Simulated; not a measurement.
Method: DFT PBE, scalar-relativistic, plane waves, PAW. Settings: cutoff 420 eV, Γ-centred meshes spaced at most about 0.3 Å⁻¹, and about 0.25 Å⁻¹ or finer for metals (2π included), Gaussian smearing. No spin polarisation in the final relaxations.

These are static total energies at zero pressure. All come from trial cells, and lower structures may exist.

**Question.** Order these relaxed structures of Te2As by energy, lowest first, with the energy over the lowest of them.
A.

```xyz
6
Lattice="4.2496 0.0000 0.0000 0.0000 4.2496 0.0000 0.0000 0.0000 9.8210" Properties=species:S:1:pos:R:3 pbc="T T T"
Te    2.1248    0.0000    6.3113
Te    0.0000    2.1248    3.5097
Te    2.1248    0.0000    0.3162
Te    0.0000    2.1248    9.5048
As    2.1248    0.0000    3.5680
As    0.0000    2.1248    6.2530
```

B.

```xyz
3
Lattice="4.6913 0.0000 0.0000 0.0000 4.6913 0.0000 0.0000 0.0000 3.9964" Properties=species:S:1:pos:R:3 pbc="T T T"
Te    2.3457    0.0000    1.9982
Te    0.0000    2.3457    1.9982
As    0.0000    0.0000    0.0000
```

**Answer.** A (0 meV/atom), B (223 meV/atom). Forms: A P4/nmm; B P4/mmm. Counting all near atoms (for each partner element, those within 1.25 times its shortest distance or 1.15 times the sum of covalent radii, where it is the nearest in units of that sum or under 1.3; a plus sign parts groups by distance over the sum of covalent radii; the shortest distance is added where it exceeds 1.18 times the sum of covalent radii; a slash parts the counts of unlike sites): A has Te 5/4+2, As 6; B has Te 8+2 from 3.1 Å, As 8 from 3.1 Å. Even the lowest lies +0.07 eV/atom against the elements.

Spin–orbit coupling, which can matter for Te, is left out. In P4/mmm an odd number of electrons in the primitive cell allows no gap without spin; a larger cell or a magnetic state could open one. A magnetic state wasn't ruled out in cells without spin, among them P4/mmm. Cells relaxed within their symmetry can be saddle points. Some types were kept out of the candidates beforehand, so the set may lack a known form.

Of two of the runs behind this (PBE cell relaxation; inputs of 3 to 6 atoms), the shorter took 8.9 min of wall time and the longer 11 min, on one thread of Arm Neoverse N1. Launch command: `dft run input.yaml --threads 1 --pin off --max-ram 2560MiB --backend cpu --events-out ev --progress --plain --runs-dir out`. The hosts were shared with other jobs. The program was a development build.
